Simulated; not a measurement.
Here is an unrelaxed guess for ZnCdTe₂.

```
CELL_PARAMETERS angstrom
4.23991 0.00000 0.00000
0.00000 4.23991 0.00000
0.00000 0.00000 5.99614
ATOMIC_POSITIONS crystal
Zn 0.50000 0.50000 0.50000
Cd 0.00000 0.00000 0.00000
Te 0.50000 0.00000 0.25000
Te 0.00000 0.50000 0.75000
```

The calculation used DFT PBE, scalar-relativistic, plane waves, PAW. Cutoff 420 eV; k points 4×4×4 on the computed 4-atom cell (Γ-centred); Gaussian smearing, width 0.10 eV; no spin polarisation.

Formation energies are uncorrected and refer to the elements' standard structures at the same level.

Task: Estimate its pressure, forces and energy as it stands.

Result: The pressure is 13.0 GPa (the mean over three directions, positive in compression), the largest force is 1.70 eV/Å, and the energy is −0.20 eV/atom against the elements. The shortest distance is 2.60 Å.

Task: Is it a good guess?

Result: A rough one: relaxing gains about 0.25 eV/atom in 11 ionic steps and ends at −0.454 eV/atom on the finer mesh. The symmetry stays P-4m2 (No. 115). The volume per atom grows by 21.5 %, from 26.9 to 32.7 Å³. The shortest distance goes from 2.60 Å (Cd–Te and Zn–Te) to 2.70 Å (Zn–Te). Conventional cell: a = 4.511 Å, c = 6.438 Å. Around Zn lie 4 Te at 2.70 Å; Cd has 4 Te at 2.85 Å; Te has 2 Zn at 2.70 Å and 2 Cd at 2.85 Å.

The last run used a 6×6×4 mesh (in the run's order of axes) for its 4-atom cell and Gaussian smearing of 0.02 eV. These runs have no spin–orbit coupling, which can matter for Te. The reference form of Te is held partly by dispersion forces, which this level lacks. The relaxation can't lower the symmetry of the start, and the grade says only how near the guess is to its own end. A later test with randomly moved atoms came back to the same energy, though modes that don't fit the test's cell weren't probed.

Wall-clock times with 4 atoms in the input, where recorded: PBE single point, 5.2 s; PBE cell relaxation (2 runs), 49 to 74 s each. They ran on one thread of Intel Xeon at 2.7 GHz. Launch command: `dft run input.yaml --threads 1 --pin off --max-ram 2560MiB --backend cpu --events-out ev --progress --plain --runs-dir out`. Each time covers all that its run computed. The hosts were shared, and the program was a development build.
